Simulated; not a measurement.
**Is this LiBe structure a true minimum?**

Method: DFT PBE, scalar-relativistic, plane waves, PAW. Settings: cutoff 420 eV, Γ-centred mesh 24×24×14 on the computed 2-atom cell, Gaussian smearing of 0.10 eV; no spin polarisation.

The cell below (2 atoms, P-6m2 (No. 187)) is relaxed within its symmetry. It is a trial structure, and others of LiBe can lie lower.

```xyz
2
Lattice="2.3941 0.0000 0.0000 -1.1971 2.0734 0.0000 0.0000 0.0000 4.3565" Properties=species:S:1:pos:R:3 pbc="T T T"
Li    0.0000    0.0000    0.0000
Be    1.1971    0.6911    2.1783
```

For the test a repeat of it with 8 atoms was strained at random by about 1.5 %, the atoms were moved at random (σ = 0.10 Å), and all was relaxed without symmetry on a coarse k mesh with 0.1 eV smearing.

For metals, differences of a few meV/atom aren't resolved.

Question: Does it come back?

Answer: It doesn't return. The energy falls by 9 meV/atom on that mesh, the volume changes by -0.1 %, and the end has space group P1 (No. 1) at a loose tolerance. Relaxed again on a k mesh of 22×20×6, the new structure lies 12 meV/atom below the first. Space group P1 (No. 1), triclinic, a = 2.278 Å, b = 2.467 Å, c = 4.322 Å, α = 87.2°, β = 84.4°, γ = 63.3°. Li is coordinated by 2 Li at 2.28 Å, 6 Be at 2.46–2.78 Å and 4 Li at 2.47–2.50 Å; around Be lie 2 Be at 2.28 Å, 6 Li at 2.46–2.78 Å and 4 Be at 2.47–2.50 Å.

Space group P1 (No. 1). a = 2.278 Å, b = 2.467 Å, c = 4.322 Å, α = 87.20°, β = 84.36°, γ = 63.33°
| atom | site | symmetry | x | y | z |
| --- | --- | --- | --- | --- | --- |
| Li | 1a | 1 | 0.0104 | 0.9351 | 0.0000 |
| Be | 1a | 1 | 0.3229 | 0.3982 | 0.5000 |

Cost: 4 runs of about 8.4 core-minutes in all, on Arm Neoverse V1 (shared hosts).